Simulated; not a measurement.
An input:

```yaml
crystal:
  lattice:
    - [1.6601582724, -5.6150920368, 0.0]
    - [1.6601582724, 5.6150920368, 0.0]
    - [0.0, 0.0, 4.5441911093]
  atoms:
    - { symbol: P, position: [0.0944674488, 0.9055325512, 0.9141610962] }
    - { symbol: P, position: [0.5944674488, 0.4055325512, 0.5858389038] }
    - { symbol: P, position: [0.9055325512, 0.0944674488, 0.0858389038] }
    - { symbol: P, position: [0.4055325512, 0.5944674488, 0.4141610962] }
hamiltonian:
  xc: pbe
  pseudopotentials:
    kind: paw
    paw:
      P: "pseudopotentials/P.paw"
basis:
  ecutwfc: 420
  fft_grid_basis: typed
kpoints:
  mp_grid: { grid: [10, 10, 7], shift: [0, 0, 0] }
magnetization:
  spin_polarized: false
scf:
  occupations: { method: gaussian, width: 0.01 }
  lower_state_search: "off"
output:
  stress: true
```

Output

```
Engine: dft, x86_64-unknown-linux-gnu
Pseudopotentials: kind: paw
Pseudopotential: P, paw, valence charge 5, recommended cutoff 420 eV (normal) 
Functional definition: PBE
  parameter kappa = 0.804
  parameter beta = 0.06672455060314922
  exchange = pbe_x(kappa = kappa, mu = beta*pi^2/3)
  correlation = pbe_c(beta = beta)
Crystal: 4 atoms, lattice volume = 84.721 Å³
Basis set: ecut = 420 eV, 1681 PW (Γ)
Bands: 14, of which v1, the nominal top of the filled ones, is band 10 counted from 1 (9 counted from 0)
Symmetry: 8 space group operations
Space group: Cmce (ITA 64), of the structure as read, at distance tolerance 4.4e-5 Å
k-points: 124 of 700
Non-local potential: P, projectors of the file, l = 0: 2, l = 1: 2, l = 2: 2
PAW form: soft (Blöchl's): semilocal exchange-correlation on the pseudo side does not see the compensation charge
PAW one-centre angular grid: P, 110 points (default); XC on 64 Gauss nodes
Initial density: superposition of atomic densities (neutral atoms: chi_scale 0, normalization atom), corrected by the library's trained network
Initial wavefunctions: pseudopotential atomic-orbital guess
Functional: x = pbe(κ = 0.804, μ = 0.2195149727645171), c = pbe(β = 0.06672455060314922)
SCF iter   1: F=—  HF=-3022.696987 eV  |F-HF|=—  |Δ(HF+E_count)|=         —  Δρ=2.11e-3  dr2=3.14e-3  ethr=1.77e-3  ⟨swp⟩=8.3  Hψ=13414  notcnv=0
SCF iter   2: F=—  HF=-3022.696208 eV  |F-HF|=—  |Δ(HF+E_count)|=   7.79e-4  Δρ=8.79e-4  dr2=4.07e-4  ethr=1.57e-5  ⟨swp⟩=3.3  Hψ=5311  notcnv=0
SCF iter   3: F=—  HF=-3022.696269 eV  |F-HF|=—  |Δ(HF+E_count)|=   6.10e-5  Δρ=4.20e-4  dr2=9.19e-5  ethr=2.04e-6  ⟨swp⟩=2.0  Hψ=2997  notcnv=0
SCF iter   4: F=—  HF=-3022.696310 eV  |F-HF|=—  |Δ(HF+E_count)|=   4.13e-5  Δρ=1.56e-4  dr2=2.09e-5  ethr=4.59e-7  ⟨swp⟩=2.9  Hψ=3734  notcnv=0
SCF iter   5: F=—  HF=-3022.696315 eV  |F-HF|=—  |Δ(HF+E_count)|=   5.04e-6  Δρ=2.96e-5  dr2=6.11e-7  ethr=1.04e-7  ⟨swp⟩=2.0  Hψ=2618  notcnv=0
SCF iter   6: F=-3022.696316 eV  HF=-3022.696316 eV  |F-HF|=5.86e-8  |Δ(HF+E_count)|=   6.11e-7  Δρ=6.43e-6  dr2=8.02e-8  ethr=5.00e-10  ⟨swp⟩=6.0  Hψ=7515  notcnv=0
SCF 1 converged in 6 iterations: F = -3022.696316 eV  dr2 = 8.02e-8
SCF converged after 6 iterations
Free energy (F): -3022.696316 eV
Harris-Foulkes:  -3022.696316 eV  (|F-HF|=5.86e-8)
Internal energy: -3022.696316 eV  (E = F + TS)
E sigma→0 (E₀):  -3022.696316 eV
Fermi energy:    6.416677 eV
--- Per-component energies (eV) ---
  E_band       = -5.663278
  E_kinetic    = 278.457860
  E_local      = -360.786754  (includes V_loc(G=0)·N_el)
  E_nonlocal   = 135.483682
  E_hartree    = 106.073351
  E_xc         = -244.343948
  E_vxc        = -240.881038  (∫ρ·V_xc dr)
  E_paw        = -2277.271134  (= ΣΔE_a)
  E_vpaw       = -30.080548  (= ΣTr[D̂ρ^β])
  E_aug_tail   = 0.000013  (compensation charges beyond the density's cutoff)
  E_ewald      = -660.309386
  E_smearing   = -0.000000  (= −TS)
  E_closure    = 0.000000  (closes the sum)
  Σ components = -3022.696316   (vs F -3022.696316, Δ=0.00e0)
--- Stress (GPa, compression-positive) ---
       -0.414444      -0.000000       0.000000
       -0.000000       0.192447      -0.000000
        0.000000      -0.000000       0.020792
  P = ⅓ Tr σ = -0.0671 GPa (-0.671 kbar)
```

Launched by

```sh
dft run input.yaml --threads 1 --pin off --max-ram 3584MiB --backend cpu --events-out ev --progress --plain --runs-dir out
```

On 1 thread of Intel(R) Xeon(R) Platinum 8259CL CPU @ 2.50GHz (Skylake/Cascade Lake) (shared host) this took about 7.9 s of wall time and 7.9 s of CPU time.
